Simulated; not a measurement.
Runs of the program on CuO. It takes space group P4/nmm (No. 129, tetragonal). The conventional cell has a = 3.175 Å, b = 3.175 Å, c = 4.650 Å, α = 90.00°, β = 90.00°, γ = 90.00°. Around Cu (site symmetry -4m2) lie 4 O at 2.02 Å and 4 Cu at 2.25 Å. O (site symmetry 4mm) has 4 Cu at 2.02 Å as nearest neighbours. The cell was built by a generator and needn't be a form met in nature.

| task | level | cutoff (eV) | points for each segment of the path | gap on the mesh (eV) | pressure (GPa) | largest force (eV/Å) |
| --- | --- | --- | --- | --- | --- | --- |
| band structure | HSE06 | 420 | 4 | none | 11.0 | 1.81 |
| band structure | PBEsol | 420 | 14 | none | (b) | 1.31 |
| band structure | BLYP | 420 | 14 | none | 22.4 | 0.60 |
| band structure | LDA | 420 | 14 | none | 3.9 | 1.69 |
| single point | PBE0 | 420 | - | none | 10.8 | (a) |
| band structure | r2SCAN | 500 | 14 | none | 10.3 | 1.46 |
| band structure | revPBE | 420 | 14 | none | 20.3 | 0.74 |
| band structure | RPBE | 420 | 14 | none | 21.5 | 0.67 |
| single point | r2SCAN0 | 500 | - | none | 7.0 | 2.17 |

Alike in all rows: potentials or basis built-in PAW; no spin polarisation; cell as given; k mesh 5 × 5 × 4; smearing fermi-dirac 0.05 eV; the mesh is coarse, so values aren't converged.

Problem. Fill in the values left out.

Solution. (a) 1.87; (b) 9.9.

Caveats: all runs use coarse meshes; the run has no spin polarisation; the PAW data sets come from PBE, with cores solved anew for the run's functional, which leaves a small shift of forces and pressure; forces of over 1 eV/Å show positions far from the minimum, so gaps and moduli don't describe the material at rest (some runs); semilocal functionals often make such compounds metallic where correlation or magnetic order opens a gap, which also shifts bond lengths (some runs); the thresholds are loose for stress (some runs).

A gap of «none» marks a metal or a gap under the smearing width.

Runs at the PBE level aren't shown here.

Timing: 9 timed runs behind this (inputs of 4 atoms) needed 2.7 s to 3.1 min of wall time each (median 3.9 s), on 2 threads of Arm Neoverse V2. For example: PBEsol band structure, 2.7 s; RPBE band structure, 2.8 s; LDA band structure, 3.9 s; r2SCAN band structure, 5.3 s; PBE0 single point, 30 s; HSE06 band structure, 3.1 min. Launch command: `dft run input.yaml --threads 2 --pin off --max-ram 5632MiB --backend cpu --events-out ev --progress --plain --runs-dir out`. The times give a sense of scale, and aren't a controlled comparison. The hosts were shared, and the program was a development build.
